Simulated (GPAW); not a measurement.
A run of GPAW 26.7.0 is set up as follows.

File run.py:

```python
from ase import Atoms
from ase.filters import FrechetCellFilter
from ase.io import write
from ase.optimize import BFGS
from ase.units import GPa
from gpaw import GPAW, PW

atoms = Atoms(['B', 'As'],
              cell=[[2.93437, 0.0, 0.0],
                    [0.0, 2.93437, 0.0],
                    [0.0, 0.0, 2.93437]],
              scaled_positions=[[0.5, 0.5, 0.5],
                                [0.0, 0.0, 0.0]],
              pbc=True)

calc = GPAW(mode=PW(800),
            xc='PBE',
            kpts={'size': (9, 9, 9), 'gamma': True},
            occupations={'name': 'fermi-dirac', 'width': 0.05},
            nbands=11,
            convergence={'density': 1e-05, 'forces': 0.0001},
            maxiter=150,
            txt='gpaw.txt')
atoms.calc = calc
opt = BFGS(FrechetCellFilter(atoms, scalar_pressure=5 * GPa), trajectory='relax.traj', logfile='-')
done = opt.run(fmax=0.02, steps=60)
calc.write('gs.gpw')
write('result.traj', atoms)
print('Converged:', done)
print('Cell:', atoms.cell.cellpar().round(4))
print('Volume:', round(atoms.get_volume(), 4))
print(atoms.get_scaled_positions().round(5))
```

Potentials or basis: GPAW PAW data sets (gpaw-data 1.2.1), pw.

The run is started by

```console
$ OMP_NUM_THREADS=1 python run.py
```

**Question.** Predict the relaxed volume.

**Answer.** 12.09 Å³/atom.

**Question.** Predict the relaxed cell.

**Answer.** a = 2.892 Å, b = 2.892 Å, c = 2.892 Å, α = 90.00°, β = 90.00°, γ = 90.00°.

Final structure:
```
CELL_PARAMETERS angstrom
2.89199 0.00000 0.00000
0.00000 2.89199 0.00000
0.00000 0.00000 2.89199
ATOMIC_POSITIONS crystal
B 0.50000 0.50000 0.50000
As 0.00000 0.00000 0.00000
```

Caveat: the real-space grid changes only in steps as the cell moves.

The PBE cell relaxation behind this (2 atoms in its input) needed 19 s of wall time on one thread of Arm Neoverse V1. The host was shared with other jobs.
